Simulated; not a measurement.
# Pressure coefficients of CsCl

```
Cs Cl
1.0
     0.00000    3.53692    3.53692
     3.53692    0.00000    3.53692
     3.53692    3.53692    0.00000
Cs Cl
1 1
Cartesian
  0.0000 0.0000 0.0000
  3.5369 3.5369 3.5369
```

The structure comes from a relaxation in the same program, started in the rocksalt type, and has space group Fm-3m. Whether it is a known phase or the ground state wasn't checked.

No spin–orbit coupling, which matters for the heavy atoms here.

Method: DFT, PBE, all-electron LAPW, scalar-relativistic.

Settings: a Γ-centred 12×12×12 k mesh, Fermi–Dirac smearing of 0.05 eV, basis error target 0.5 meV/atom, no spin polarisation.

The cell is scaled evenly with fractional coordinates held. Semilocal gaps are too small, but their slopes carry over better.

```csv
V/V(cell),P (GPa),gap on the k mesh (eV)
0.9500,0.74,4.983
0.9750,0.35,4.913
1.0000,0.02,4.843
1.0250,-0.27,4.776
```

**Question.** From the rows at 0.9750 and 1.0250, what is the bulk modulus at the cell's volume?

**Answer.** B = −ΔP/Δln V = −[(-0.27) − (0.35)]/0.05001 = 12.4 GPa.

**Question.** What are the gap's volume deformation potential and pressure coefficient?

**Answer.** dEg/dln V = (4.776 − 4.913)/0.05001 = -2.74 eV, and dEg/dP = −(dEg/dln V)/B = 221 meV/GPa: pressure widens the gap.

**Question.** Predict the row at V/V(cell) = 1.0500. How far is a linear estimate of P off?

**Answer.** P = -0.51 GPa, gap 4.707 eV. The linear estimate P(cell) − B ln(V/V(cell)) = -0.58 GPa misses by 0.07 GPa, since the modulus falls on expansion.

Timing: 5 timed runs behind this (inputs of 2 atoms) took 23 to 36 s of wall time each (median 24 s), on one thread (processor not recorded). Launch command: `dft run input.yaml --threads 1 --pin off --max-ram 2048MiB --backend cpu --events-out ev --progress --plain --runs-dir out`. The program was a development build.
